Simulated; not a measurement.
Relaxed sheet of InAsCl2 (a trial structure of the chair type):

```yaml
crystal:
  lattice:
    - [4.44642, 0.00000, 0.00000]
    - [-2.22321, 3.85071, 0.00000]
    - [0.00000, 0.00000, 34.84000]
  periodic: [true, true, false]
  atoms:
    - { symbol: In, position: [0.33333, 0.66667, 0.47098] }
    - { symbol: As, position: [0.66667, 0.33333, 0.44870] }
    - { symbol: Cl, position: [0.33333, 0.66667, 0.53824] }
    - { symbol: Cl, position: [0.66667, 0.33333, 0.38565] }
```

The calculation used an electronic-structure code, DFT PBE+D3(BJ), scalar-relativistic, plane waves, PAW. Plane waves to 420 eV, a k mesh through Γ of 9×9×1 on the computed 4-atom cell and Gaussian smearing (0.02 eV); no spin polarisation. The sheet is isolated along c (Coulomb cut-off).

Atoms relax at each strain; stress is positive in compression. Unstrained: gap 0.61 eV, thickness 5.316 Å.

Q: How does it respond to strain along x (y held) of -2, +2, +5 %?

A:
```tsv
strain (%)	ΔE (meV/cell)	σxx (N/m)	σyy (N/m)	gap	thickness (Å)
-2	6.1	0.58	0.24	0.66 eV	5.334
+2	-4.5	-0.27	-0.73	0.50 eV	5.179
+5	14.3	-0.88	-1.06	0.43 eV	5.118
```

A strained cell lies lower than the unstrained one, so the relaxed cell is only a local minimum.

An odd mesh misses points on the zone edge, so a gap read on it can be too wide. Gaps are read on the k points sampled, so a band crossing between them can be missed.

Wall-clock times with 4 atoms in the input, where recorded: PBE+D3(BJ) cell relaxation, 39 s; PBE+D3(BJ) relaxation (3 runs), 91 s to 5 min each. They ran on one thread (processor not recorded). Each time covers all that its run computed. The program was a development build.
